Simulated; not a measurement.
A crystal relaxed with r2SCAN has space group P6_3/mmc (No. 194) and a = 4.505 Å, c = 7.676 Å.

```
atom  site       x       y       z
  Na    2a  0.0000  0.0000  0.0000
  Xx    2c  0.3333  0.6667  0.2500
```

The r2SCAN gap is direct at Γ: 4.35 eV. HSE06 gives a direct gap of 4.60 eV at Γ. Meshes: r2SCAN 6×6×4, HSE06 6×6×2. r2SCAN's ε∞ is 3.2 along all three axes, to this precision.

Question: Which element is Xx?
A. Cl
B. F
C. H
D. I

Answer: D. Xx is I: NaI in the NiAs structure. Around Na lie 6 I at 3.23 Å; around I lie 6 Na at 3.23 Å.

Note: simulated data, non-magnetic, for a generated structure that need not be the stable one.

No spin-orbit coupling is included; it can move band edges with weight on the heavy atoms by tenths of an eV.

The meshes of the hybrids are coarse, so their gaps aren't converged to the digits shown.

Time and hardware: 8 timed runs behind this (inputs of 4 atoms) took 6.1 s to 5.6 min of wall time each (median 42 s), on 2 threads of Intel Xeon at 2.5 GHz (Skylake/Cascade Lake). The hosts were shared with other jobs. The program was a development build.
